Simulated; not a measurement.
Theory: DFT PBE, scalar-relativistic, plane waves, PAW. All cells share a 420 eV cutoff and Γ-centred k meshes spaced about 0.3 Å⁻¹ or finer (0.25 for metals, 2π included). Collinear spin in cells that started with moments and kept them past the coarse steps, no spin elsewhere.

Temperature and zero-point effects are left out. All come from trial cells, and lower structures may exist.

Question: Order these relaxed structures of Co₂Si by energy, lowest first, with the energy over the lowest of them.
A.

Space group P6_3/mmc (No. 194). a = 3.888 Å, b = 3.888 Å, c = 4.894 Å, α = 90.00°, β = 90.00°, γ = 120.00°
```json
{"atom": "Co", "site": "2a", "symmetry": "-3m.", "x": "0.0000", "y": "0.0000", "z": "0.5000"}
{"atom": "Co", "site": "2d", "symmetry": "-6m2", "x": "0.3333", "y": "0.6667", "z": "0.7500"}
{"atom": "Si", "site": "2c", "symmetry": "-6m2", "x": "0.6667", "y": "0.3333", "z": "0.7500"}
```

B.

Space group Pnma (No. 62). a = 4.881 Å, b = 3.713 Å, c = 7.039 Å, α = 90.00°, β = 90.00°, γ = 90.00°
```
atom  site  symmetry       x       y       z
  Co    4c       .m. 0.8268  0.7500  0.4352
  Co    4c       .m. 0.4638  0.7500  0.7175
  Si    4c       .m. 0.7022  0.2500  0.6053
```

C.

Space group I4/mmm (No. 139). a = 2.736 Å, b = 2.736 Å, c = 8.617 Å, α = 90.00°, β = 90.00°, γ = 90.00°
| atom | site | symmetry | x | y | z |
| --- | --- | --- | --- | --- | --- |
| Co | 4e | 4mm | 0.0000 | 0.0000 | 0.3462 |
| Si | 2a | 4/mmm | 0.0000 | 0.0000 | 0.0000 |

D.

Space group P-62m (No. 189). a = 5.815 Å, b = 5.815 Å, c = 3.469 Å, α = 90.00°, β = 90.00°, γ = 120.00°
```tsv
atom	site	symmetry	x	y	z
Co	3f	m2m	0.2530	0.0000	0.0000
Co	3g	m2m	0.5922	0.0000	0.5000
Si	2c	-6..	0.6667	0.3333	0.0000
Si	1b	-62m	0.0000	0.0000	0.5000
```

Answer: B (0 meV/atom), A (77 meV/atom), D (99 meV/atom), C (126 meV/atom). Forms: B Pnma, moments up to 0.4 μB; A Ni2In type, P6_3/mmc, no spin; D Fe2P type, P-62m, moments up to 1.1 μB; C Co and Si ordered on bcc sites, I4/mmm, moments up to 0.8 μB. Counting Si atoms around Co (those within 1.25 times the shortest such distance or 1.15 times the sum of covalent radii; a plus sign parts nearer from farther groups; a slash parts the counts of unlike sites): B has Co 4+1/5; A has Co 5/6; D has Co 4/5; C has Co 4.

The magnetic state reached may not be the lowest. Trial moments died out on the coarse mesh in P6_3/mmc; another magnetic start might hold. Cells relaxed within their symmetry can be saddle points. The part of the Crystallography Open Database at hand lists Co2Si in space group No. 62, among them Pnma; no cell here was matched to those entries. Some structure types and database cells were kept out of the candidates from the start, so a known form may be missing.

Timing: 8 of the runs behind this (PBE cell relaxation; inputs of 3 to 12 atoms) needed 43 s to 7.5 min of wall time each (median 2.5 min), on 1 to 4 threads of Arm Neoverse V2. Launch command of the longest: `dft run input.yaml --threads 1 --pin off --max-ram 2560MiB --backend cpu --events-out ev --progress --plain --runs-dir out`. The hosts were shared, and the program was a development build.
